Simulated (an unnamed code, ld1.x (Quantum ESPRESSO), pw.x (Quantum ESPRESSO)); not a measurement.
Equation-of-state test of one PAW potential (W)

ld1.x (Quantum ESPRESSO) 7.5 input, shortened:

```
&input
   title='W', zed=74., rel=1, dft='PBESOL', iswitch=3,
   config='[Xe] 4f14 5d4 6s2 6p0'
 /
 &inputp
   pseudotype=3, lpaw=.true., tm=.true., lloc=-2, rcloc=2.05,
   nlcc=.true., new_core_ps=.true.,
   which_augfun='BESSEL', rmatch_augfun=1.05
 /
6
5S  1  0   2.00   0.00  1.35  1.75  0.0
6S  2  0   2.00   0.00  1.35  1.75  0.0
5P  2  1   6.00   0.00  1.65  1.75  0.0
6P  3  1   0.00   0.00  1.65  1.75  0.0
5D  3  2   4.00   0.00  2.05  2.55  0.0
5D  3  2   0.00   2.35  2.05  2.55  0.0
 &test
   configts(1)='5s2 5p6 5d4 6s2 6p0'
 /
```

Atomic tests: cutoffs needed: 30 Ry and 45 Ry (the cutoffs (Ry, on a coarse ladder) from which the occupation-weighted sum of valence levels, in a spherical-Bessel basis at the reference potential, stays within 10 and 1 mRy of its value at 400 Ry); ghost test: no extra level below or beside the all-electron valence levels (s, p, d, f tested) (spherical-Bessel basis up to 400 Ry, 20 bohr box); configuration tests: test run stopped at test 5 of 7 (negative rho).

Crystal test: bcc W in pw.x 7.5, no spin, 15³ k-points, Fermi–Dirac smearing 0.01 Ry, cutoffs 55/440 Ry. The reference is all-electron LAPW (unnamed code) with the same functional, mesh and smearing; V0 and B0 come from Birch–Murnaghan fits to the pressures at five volumes. Errors are pseudo minus all-electron; Δ is the rms difference of the E(V) curves that follow from these fits, minima aligned, over ±6 % about the mean V0. Mesh and smearing are coarse, so the numbers serve the comparison and aren't converged zero-temperature values; the lattice is a test structure that the element need not adopt.

All-electron: a0 = 3.155 Å (V0 = 15.70 Å³/atom), B0 = 321.1 GPa.

**Question.** How far does the potential miss the all-electron equation of state?

**Answer.** mean pressure error (GPa): +1.63; a0 (Å): 3.160; a0 error (%): +0.16; B0 error (%): +0.3; Δ (meV/atom): 5.5. Atomic configuration tests: test run stopped at test 5 of 7 (negative rho).

```csv
V (Å³/atom),P all-electron (GPa),P pseudo (GPa)
14.903,18.56,20.62
15.295,8.81,10.62
15.687,0.22,1.81
16.079,-7.35,-5.93
16.471,-14.00,-12.72
```

**Question.** At the middle volume, how do free energy and pressure move when the wave cutoff is lowered (ecutrho held at 440 Ry)?

**Answer.**

| cutoff (Ry) | shift of F (meV/atom) | shift of P (GPa) |
| --- | --- | --- |
| 25 | +472.1 | -14.98 |
| 33 | +92.1 | -3.12 |
| 44 | +7.4 | -0.36 |

Input at the middle volume:

```
&control
  calculation='scf', prefix='x', pseudo_dir='./', outdir='./tmp', tstress=.true., disk_io='none'
/
&system
  ibrav=0, nat=1, ntyp=1, ecutwfc=55, ecutrho=440, nbnd=15,
  occupations='smearing', smearing='fd', degauss=0.01
/
&electrons
  conv_thr=1e-09, mixing_beta=0.4, electron_maxstep=70
/
ATOMIC_SPECIES
W 1.0 W.UPF
CELL_PARAMETERS angstrom
  -1.57698163 1.57698163 1.57698163
  1.57698163 -1.57698163 1.57698163
  1.57698163 1.57698163 -1.57698163
ATOMIC_POSITIONS crystal
W 0.0000 0.0000 0.0000
K_POINTS automatic
15 15 15 0 0 0
```

```bash
pw.x < W.scf.in > W.scf.out
```

Lines of the output:

```
Message from routine setup:
     using ibrav=0 with symmetry is DISCOURAGED, use correct ibrav instead
     lattice parameter (alat)  =       5.1616  a.u.
     unit-cell volume          =     105.8611 (a.u.)^3
     number of electrons       =        14.00
     number of Kohn-Sham states=           15
     kinetic-energy cutoff     =      55.0000  Ry
     charge density cutoff     =     440.0000  Ry
     scf convergence threshold =      1.0E-09
     Exchange-correlation= SLA  PW   PSX  PSC
     number of k points=   120  Fermi-Dirac smearing, width (Ry)=  0.0100
     iteration #  1     ecut=    55.00 Ry     beta= 0.40
     negative rho (up, down):  5.339E-04 0.000E+00
     total energy              =    -750.81021377 Ry
     estimated scf accuracy    <       0.20831414 Ry
     iteration #  2     ecut=    55.00 Ry     beta= 0.40
     negative rho (up, down):  8.387E-03 0.000E+00
     total energy              =    -750.81014858 Ry
     estimated scf accuracy    <       0.04772214 Ry
     iteration #  3     ecut=    55.00 Ry     beta= 0.40
     negative rho (up, down):  1.584E-02 0.000E+00
     total energy              =    -750.81275896 Ry
     estimated scf accuracy    <       0.00209118 Ry
     iteration #  4     ecut=    55.00 Ry     beta= 0.40
     negative rho (up, down):  1.968E-02 0.000E+00
     total energy              =    -750.81328907 Ry
     estimated scf accuracy    <       0.00007022 Ry
     iteration #  5     ecut=    55.00 Ry     beta= 0.40
     negative rho (up, down):  1.946E-02 0.000E+00
     total energy              =    -750.81333603 Ry
     estimated scf accuracy    <       0.00001253 Ry
     iteration #  6     ecut=    55.00 Ry     beta= 0.40
     negative rho (up, down):  1.966E-02 0.000E+00
     total energy              =    -750.81334200 Ry
     estimated scf accuracy    <       0.00000029 Ry
     iteration #  7     ecut=    55.00 Ry     beta= 0.40
     negative rho (up, down):  1.975E-02 0.000E+00
     total energy              =    -750.81334364 Ry
     estimated scf accuracy    <       0.00000006 Ry
     iteration #  8     ecut=    55.00 Ry     beta= 0.40
     negative rho (up, down):  1.976E-02 0.000E+00
     total energy              =    -750.81334416 Ry
     estimated scf accuracy    <          8.6E-09 Ry
     iteration #  9     ecut=    55.00 Ry     beta= 0.40
     negative rho (up, down):  1.982E-02 0.000E+00
     total energy              =    -750.81334434 Ry
     estimated scf accuracy    <          2.0E-09 Ry
     iteration # 10     ecut=    55.00 Ry     beta= 0.40
     negative rho (up, down):  1.978E-02 0.000E+00
     total energy              =    -750.81334442 Ry
     estimated scf accuracy    <          5.5E-09 Ry
     iteration # 11     ecut=    55.00 Ry     beta= 0.40
     negative rho (up, down):  1.978E-02 0.000E+00
     total energy              =    -750.81334444 Ry
     estimated scf accuracy    <          1.7E-09 Ry
     iteration # 12     ecut=    55.00 Ry     beta= 0.40
     negative rho (up, down):  1.976E-02 0.000E+00
     total energy              =    -750.81334446 Ry
     estimated scf accuracy    <          1.7E-09 Ry
     iteration # 13     ecut=    55.00 Ry     beta= 0.40
     negative rho (up, down):  1.979E-02 0.000E+00
     total energy              =    -750.81334445 Ry
     estimated scf accuracy    <       0.00000001 Ry
     iteration # 14     ecut=    55.00 Ry     beta= 0.40
     negative rho (up, down):  1.979E-02 0.000E+00
     the Fermi energy is    22.3846 ev
!    total energy              =    -750.81334446 Ry
     estimated scf accuracy    <          2.1E-10 Ry
     smearing contrib. (-TS)   =      -0.00214396 Ry
     convergence has been achieved in  14 iterations
     negative rho (up, down):  1.979E-02 0.000E+00
          total   stress  (Ry/bohr**3)                   (kbar)     P=       18.14
     Message from routine punch:
     Nothing written, as per user request (disk_io='none')
```

The run at the middle volume (120 k-points, 14 iterations) took about 28 s on one core of a shared host (Neoverse-V1, 32 threads, 247 GiB, load 13).
